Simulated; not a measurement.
Elastic constants of Si2SnGe: input and output

Computed with an electronic-structure code, DFT LDA, scalar-relativistic, plane waves, PAW.

Launched with:
```bash
dft run input.yaml --threads 2 --pin off --max-ram 7168MiB --backend cpu --events-out ev --progress --plain --runs-dir out
```

Input (bare energies are in eV):
```yaml
crystal:
  lattice:
    - [2.0238824154, 1.1684890574, 6.6362330687]
    - [-2.0238824154, 1.1684890574, 6.6362330687]
    - [0.0, -2.3369781147, 6.6362330687]
  atoms:
    - { symbol: Si, position: [0.0053593841, 0.0053593841, 0.0053593841] }
    - { symbol: Si, position: [0.4952126407, 0.4952126407, 0.4952126407] }
    - { symbol: Sn, position: [0.6244586224, 0.6244586224, 0.6244586224] }
    - { symbol: Ge, position: [0.1249693529, 0.1249693529, 0.1249693529] }
basis:
  ecutwfc: 420
kpoints:
  mp_grid: { grid: [12, 12, 12] }
hamiltonian:
  xc: lda
scf:
  occupations: { method: fermi_dirac, width: 0.15 }
output:
  forces: true
  stress: true
  eigenvalues: true
elastic:
  mode: relaxed_ion
  amplitude: 0.005
  stencil: two_point
```

From the output:
```
--- Elastic constants: 3 strain directions × 2 members + reference (group order 6) ---
  dense FFT box of the reference and of every strained cell: 48×48×48
  strains applied: 11, 33, 23; error gains: componentwise 1.00 (the most a stress slope's error grows in a printed constant), spectral 1.41 (1 for all six strains in a standard setting)
  reference relaxed by the batch: 3 steps; max|allowed force component| 2.53e-4 eV/Å at the deck's positions, 9.63e-6 at the last accepted step, 9.68e-6 by the solve of record
  largest displacement 1.7e-5 Å; the constants are those of the deck's cell at these positions:
  atoms:
    - { symbol: Si, position: [0.005359508250555012, 0.005359508250555012, 0.005359508250555013] }
    - { symbol: Si, position: [0.4952118043249864, 0.4952118043249864, 0.4952118043249863] }
    - { symbol: Sn, position: [0.6244585748742706, 0.6244585748742706, 0.6244585748742705] }
    - { symbol: Ge, position: [0.12497011265018818, 0.12497011265018818, 0.12497011265018815] }
  C = ∂σ_k/∂η_j (tension-positive GPa; Voigt order 11 22 33 23 13 12):
       130.349     41.577     36.456    -10.299      0.000      0.000
        41.577    130.349     36.456     10.299      0.000      0.000
        36.453     36.453    149.029      0.000      0.000      0.000
       -10.295     10.295      0.000     39.995      0.000      0.000
        -0.000      0.000     -0.000      0.000     39.995    -10.295
        -0.000      0.000      0.000     -0.000    -10.299     44.386
  reference stress σ⁰ (GPa):      0.002      0.002      0.001     -0.000     -0.000     -0.000
  C* (energy form; C + prestress term) asymmetry max|C*_kj − C*_jk| = 3.664e-3 GPa — a small one proves nothing (zero by symmetry where the batch's group is 432, −43m or m−3m); a large one is finite-difference/SCF noise where every solve ...
  moduli (Voigt/Reuss/Hill, GPa): K = 70.97/70.84/70.90   G = 44.56/41.79/43.17   E = 107.67   ν = 0.247
  mechanically stable: yes (min eigenvalue of sym C = 31.66 GPa)
  strain η (Voigt 11):  stress-route row diagonal C_11 = 130.35 GPa, energy-path curvature d²(F+E_count+ΔE)/dδ²/Ω₀ = 130.36 GPa
         δ    σ_11 (GPa) F (eV) n_scf n_hpsi n_pw
    -5.000e-3      -0.6573      -11312.0603757       2  105482   1848   relax 6 steps, max|allowed force component| 4.02e-5 eV/Å
     5.000e-3       0.6462      -11312.0603803       2  105487   1867   relax 4 steps, max|allowed force component| 1.11e-5 eV/Å
  strain η (Voigt 33):  stress-route row diagonal C_33 = 149.03 GPa, energy-path curvature d²(F+E_count+ΔE)/dδ²/Ω₀ = 149.08 GPa
         δ    σ_33 (GPa) F (eV) n_scf n_hpsi n_pw
    -5.000e-3      -0.7514      -11312.0602382       2   41856   1853   relax 4 steps, max|allowed force component| 3.03e-6 eV/Å
     5.000e-3       0.7389      -11312.0602447       2   41845   1871   relax 3 steps, max|allowed force component| 2.17e-5 eV/Å
  strain η (Voigt 23):  stress-route row diagonal C_44 = 40.00 GPa, energy-path curvature d²(F+E_count+ΔE)/dδ²/Ω₀ = 40.01 GPa
         δ    σ_23 (GPa) F (eV) n_scf n_hpsi n_pw
    -5.000e-3      -0.2011      -11312.0610423       2  107209   1856   relax 5 steps, max|allowed force component| 4.66e-5 eV/Å
     5.000e-3       0.1988      -11312.0610431       2  106072   1857   relax 4 steps, max|allowed force component| 3.71e-5 eV/Å
```

The run took 7.3 min on 2 threads of AMD EPYC 9R45 96-Core Processor (Zen 5), on a shared host, peak memory 1.3 GiB.

The cell was built by swapping an element in a database structure (itself possibly hypothetical) and relaxing; it need not be the stable form of this composition. Without a gap, frequencies and elastic constants depend on the k mesh and the smearing, soft modes and shear constants most.

The bands only touch here, so at this level the crystal is a zero-gap semiconductor or semimetal, not an ordinary metal; spin–orbit coupling, left out, can open or move such a gap.